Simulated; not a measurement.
Theory: DFT PBE, scalar-relativistic, plane waves, PAW. Settings: cutoff 420 eV, Γ-centred meshes spaced at most about 0.3 Å⁻¹, and about 0.25 Å⁻¹ or finer for metals (2π included), Gaussian smearing. No spin polarisation.

Each guess is relaxed in cell and atoms at zero pressure, on a coarse mesh first where it starts far from rest and then on a converged one. The steps can't lower the symmetry of the start, but it can rise. Energies are static (0 K, no zero-point motion).

Two unrelaxed guesses for Ga2BSb3:

Guess 1.

```cif
data_structure
_symmetry_space_group_name_H-M 'P4/mmm'
_symmetry_Int_Tables_number 123
_cell_length_a 4.1125
_cell_length_b 4.1125
_cell_length_c 8.4327
_cell_angle_alpha 90.000
_cell_angle_beta 90.000
_cell_angle_gamma 90.000
_cell_volume 142.62
loop_
_atom_site_label
_atom_site_type_symbol
_atom_site_symmetry_multiplicity
_atom_site_Wyckoff_symbol
_atom_site_fract_x
_atom_site_fract_y
_atom_site_fract_z
_atom_site_occupancy
Ga1 Ga 2 h 0.50000 0.50000 0.80508 1
B1 B 1 b 0.00000 0.00000 0.50000 1
Sb1 Sb 1 a 0.00000 0.00000 0.00000 1
Sb2 Sb 2 g 0.00000 0.00000 0.27540 1
```

Guess 2.

```cif
data_structure
_symmetry_space_group_name_H-M 'I-4m2'
_symmetry_Int_Tables_number 119
_cell_length_a 3.9935
_cell_length_b 3.9935
_cell_length_c 16.9430
_cell_angle_alpha 90.000
_cell_angle_beta 90.000
_cell_angle_gamma 90.000
_cell_volume 270.21
loop_
_atom_site_label
_atom_site_type_symbol
_atom_site_symmetry_multiplicity
_atom_site_Wyckoff_symbol
_atom_site_fract_x
_atom_site_fract_y
_atom_site_fract_z
_atom_site_occupancy
Ga1 Ga 4 e 0.50000 0.50000 0.33333 1
B1 B 2 b 0.50000 0.50000 0.00000 1
Sb1 Sb 4 f 0.50000 0.00000 0.41667 1
Sb2 Sb 2 c 0.00000 0.50000 0.25000 1
```

Problem. Which guess leads to the lower structure, and by how much?

Solution. Guess 2 ends lower, by 0.41 eV/atom. Guess 1: P4/mmm at 23.8 Å³/atom → P4/mmm at 25.3 Å³/atom; Guess 2: I-4m2 at 22.5 Å³/atom → I-4m2 at 25.7 Å³/atom. Counting Sb atoms around B and Ga (those within 1.25 times the shortest such distance or 1.15 times the sum of covalent radii; a plus sign parts nearer from farther groups; the shortest distance is added where it is long for a bond), the end of guess 1 has Ga 4+4 from 3.2 Å, B 2 and the end of guess 2 has Ga 4, B 4. End of guess 1. Conventional cell: a = 3.178 Å, c = 15.033 Å. Ga has 4 Ga at 3.18 Å, 4 Sb at 3.22 Å and 4 Sb at 3.79 Å; around B lie 2 Sb at 2.17 Å; around Sb on a site of symmetry 4/mmm lie 4 Sb at 3.18 Å and 8 Ga at 3.22 Å; 1 more site not described. End of guess 2. Conventional cell: a = 4.141 Å, c = 18.011 Å. Ga has 4 Sb at 2.63–2.64 Å; around B lie 4 Sb at 2.41 Å; Sb on a site of symmetry 2mm has 2 B at 2.41 Å and 2 Ga at 2.64 Å; 1 more site not described.

Ends held by symmetry can be saddle points. Even the lowest of the cells shown lies +0.14 eV/atom against the elements. No dispersion correction is applied, so the spacing and binding between layers, chains or molecules are poorly described (P4/mmm), and this can change margins and order among such cells. These runs have no spin–orbit coupling, which can matter for Sb. Some types were kept out of the candidates beforehand, so the set may lack a known form.
